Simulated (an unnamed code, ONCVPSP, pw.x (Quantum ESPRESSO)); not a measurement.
**Equation-of-state test of one ONCV potential (ruthenium)**

ONCVPSP 4.0.1.1 (patched build) input, shortened (lines: element, Z, core and valence counts, functional; n l f; lmax; l rc ep ncon nbas qcut; lloc lpopt rc5 dvloc0; l nproj debl; icmod fcfact rcfact), PBEsol, scalar-relativistic:

```
  Ru 44.00    6    4  -116133      upf
    1    0    2.00
    2    0    2.00
    2    1    6.00
    3    0    2.00
    3    1    6.00
    3    2   10.00
    4    0    2.00
    4    1    6.00
    4    2    7.00
    5    0    1.00
    2
    0    1.45    0.00    4    7    7.60
    1    1.75    0.00    4    9    6.80
    2    2.00    0.00    5   10    8.00
    4    5    1.40    0.00
    0    2    3.40
    1    2    0.50
    2    2    3.70
    2    0.75    1.20
```

In the p channel the program set the typed energies aside and used -1.704, 0.250 Ha.

Atomic tests: cutoffs needed: 24 Ha and 28 Ha (the cutoffs (Ha) at which the residual kinetic energy of the hardest occupied pseudo-wave falls to 1 and 0.1 mHa per electron); ghost test: no bound ghost flagged; no localised positive-energy state flagged; largest excitation error: +5.6 meV (all-electron minus pseudo) for 4s2 4p6 4d5 5s0, out of 4 test configurations.

Crystal test: fcc Ru in pw.x 7.5, no spin, 15³ k-points, Fermi–Dirac smearing 0.01 Ry, cutoffs 65/260 Ry. The reference is all-electron LAPW (unnamed code) with the same functional, mesh and smearing; V0 and B0 come from Birch–Murnaghan fits to the pressures at five volumes. Errors are pseudo minus all-electron; Δ is the rms difference of the E(V) curves that follow from these fits, minima aligned, over ±6 % about the mean V0. Mesh and smearing are coarse, so the numbers serve the comparison and aren't converged zero-temperature values; the lattice is a test structure that the element need not adopt.

```json
{"V (Å³/atom)": "12.682", "P all-electron (GPa)": "21.13", "P pseudo (GPa)": "22.12"}
{"V (Å³/atom)": "13.016", "P all-electron (GPa)": "10.45", "P pseudo (GPa)": "11.30"}
{"V (Å³/atom)": "13.350", "P all-electron (GPa)": "1.19", "P pseudo (GPa)": "1.93"}
{"V (Å³/atom)": "13.684", "P all-electron (GPa)": "-6.81", "P pseudo (GPa)": "-6.12"}
{"V (Å³/atom)": "14.018", "P all-electron (GPa)": "-13.74", "P pseudo (GPa)": "-13.12"}
```

All-electron: a0 = 3.770 Å (V0 = 13.40 Å³/atom), B0 = 338.1 GPa.

Pseudopotential: mean pressure error (GPa): +0.78; a0 (Å): 3.773; a0 error (%): +0.07; B0 error (%): -0.1; Δ (meV/atom): 2.2.

Problem. At the middle volume, how do free energy and pressure move when the wave cutoff is lowered (ecutrho kept at four times it)?

Solution.

```
cutoff (Ry)  shift of F (meV/atom)  shift of P (GPa)
         29                +6154.4           -215.94
         39                 +935.1            -63.50
         52                  +28.9             -4.06
```

The run at the middle volume (120 k-points, 8 iterations) took about 15 s on one core of a shared host (Neoverse-V1, 32 threads, 126 GiB, load 19).
